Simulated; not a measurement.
# Bands of YbO

```
Yb O
1.0
     3.75052    0.00000    0.00000
    -1.87526    3.24804    0.00000
     0.00000    0.00000    5.83962
Yb O
2 2
Direct
  0.33333 0.66667 0.99430
  0.66667 0.33333 0.49430
  0.33333 0.66667 0.38170
  0.66667 0.33333 0.88170
```

Atom numbers follow the list: Yb1, Yb2, O3, O4.

The structure comes from a relaxation in the same program, started in the wurtzite type, and has space group P6_3mc. Whether it is a known phase or the ground state wasn't checked.

Semilocal functionals without a Hubbard term describe localised f shells poorly; where the shell is localised, the real material differs.

No spin–orbit coupling, which matters for the heavy atoms here.

Method: DFT, PBE, all-electron LAPW, scalar-relativistic.

Sampling and basis: a Γ-centred 11×11×6 k mesh, Fermi–Dirac smearing of 0.03 eV, basis error target 1 meV/atom, no spin polarisation.

Points in fractions of the reciprocal vectors of this cell: Γ (0, 0, 0), M (0.5, 0, 0), K (0.333, 0.333, 0), A (0, 0, 0.5), L (0.5, 0, 0.5), H (0.333, 0.333, 0.5). The path joins them by straight lines in the order Γ–M–K–Γ–A–L–H–A–L; legs that retrace an earlier one aren't tabulated. Energies are in eV from the top of the valence band.

**Question.** Metal or insulator at this level of theory?

**Answer.** An insulator or semiconductor: gap 0.17 eV, indirect from K (0.333, 0.333, 0) to Γ (the direct gap is only 0.05 eV larger) (so small a gap may close at points that the mesh and path miss).

**Question.** Tabulate bands 45 to 51, counted from the lowest band of the run, along the path.

**Answer.** 
```tsv
k (1/Å)	point	band 45	band 46	band 47	band 48	band 49	band 50	band 51
0.00	Γ	-0.14	-0.14	-0.05	-0.05	0.17	2.64	3.44
0.14		-0.14	-0.12	-0.05	-0.04	0.21	2.56	3.19
0.28		-0.14	-0.11	-0.05	-0.03	0.35	2.23	2.82
0.41		-0.13	-0.09	-0.04	-0.03	0.63	1.73	2.58
0.55		-0.11	-0.09	-0.04	-0.03	1.00	1.39	2.41
0.69		-0.09	-0.08	-0.04	-0.03	0.97	1.65	2.28
0.83		-0.08	-0.07	-0.06	-0.03	1.00	1.79	2.30
0.97	M	-0.08	-0.07	-0.07	-0.03	1.09	1.68	2.44
1.05		-0.08	-0.07	-0.07	-0.03	1.12	1.63	2.43
1.13		-0.09	-0.08	-0.07	-0.02	1.21	1.50	2.42
1.21		-0.09	-0.08	-0.06	-0.01	1.32	1.34	2.39
1.29		-0.09	-0.08	-0.05	-0.01	1.12	1.50	2.36
1.37		-0.09	-0.08	-0.03	0.00	0.95	1.69	2.31
1.45		-0.09	-0.09	-0.01	0.00	0.82	1.89	2.26
1.53	K	-0.09	-0.09	0.00	0.00	0.78	2.03	2.21
1.69		-0.09	-0.08	-0.02	-0.01	0.92	1.78	2.11
1.84		-0.09	-0.08	-0.03	-0.03	1.19	1.59	1.96
2.00		-0.09	-0.08	-0.04	-0.04	1.30	1.59	1.75
2.16		-0.12	-0.08	-0.04	-0.03	0.83	1.80	2.02
2.32		-0.13	-0.10	-0.05	-0.03	0.42	2.18	2.53
2.48		-0.14	-0.12	-0.05	-0.04	0.23	2.53	3.11
2.64	Γ	-0.14	-0.14	-0.05	-0.05	0.17	2.64	3.44
2.72		-0.14	-0.14	-0.05	-0.05	0.18	2.58	3.47
2.80		-0.13	-0.13	-0.05	-0.05	0.22	2.42	3.56
2.87		-0.13	-0.13	-0.06	-0.06	0.28	2.18	3.71
2.95		-0.13	-0.13	-0.07	-0.07	0.38	1.90	3.91
3.03		-0.12	-0.12	-0.09	-0.09	0.53	1.60	4.16
3.10		-0.12	-0.12	-0.10	-0.10	0.74	1.29	4.44
3.18	A	-0.11	-0.11	-0.11	-0.11	1.00	1.00	4.75
3.32		-0.11	-0.11	-0.10	-0.10	1.08	1.08	4.52
3.46		-0.11	-0.11	-0.09	-0.09	1.31	1.31	4.09
3.60		-0.10	-0.10	-0.08	-0.08	1.60	1.60	3.70
3.73		-0.09	-0.09	-0.08	-0.08	1.80	1.80	3.46
3.87		-0.09	-0.09	-0.07	-0.07	1.83	1.83	3.40
4.01		-0.09	-0.09	-0.07	-0.07	1.80	1.80	3.39
4.15	L	-0.09	-0.09	-0.07	-0.07	1.78	1.78	3.38
4.23		-0.09	-0.09	-0.07	-0.07	1.76	1.76	3.37
4.31		-0.09	-0.09	-0.07	-0.07	1.72	1.72	3.34
4.39		-0.08	-0.08	-0.06	-0.06	1.64	1.64	3.33
4.47		-0.09	-0.09	-0.05	-0.05	1.55	1.55	3.33
4.55		-0.09	-0.09	-0.04	-0.04	1.46	1.46	3.35
4.63		-0.09	-0.09	-0.03	-0.03	1.39	1.39	3.38
4.71	H	-0.09	-0.09	-0.03	-0.03	1.36	1.36	3.39
4.87		-0.09	-0.09	-0.04	-0.04	1.46	1.46	3.34
5.03		-0.09	-0.09	-0.06	-0.06	1.69	1.69	3.27
5.18		-0.09	-0.09	-0.08	-0.08	1.84	1.84	3.31
5.34		-0.10	-0.10	-0.08	-0.08	1.72	1.72	3.56
5.50		-0.10	-0.10	-0.09	-0.09	1.40	1.40	3.98
5.66		-0.11	-0.11	-0.10	-0.10	1.11	1.11	4.47
5.82	A	-0.11	-0.11	-0.11	-0.11	1.00	1.00	4.75
```

Cost: the run behind this (4 atoms in its input) took 6.4 min of wall time on one thread of Arm Neoverse V2. Command: `dft run input.yaml --threads 1 --pin off --max-ram 3072MiB --backend cpu --events-out ev --progress --plain --runs-dir out`. The host was shared, and the program was a development build.
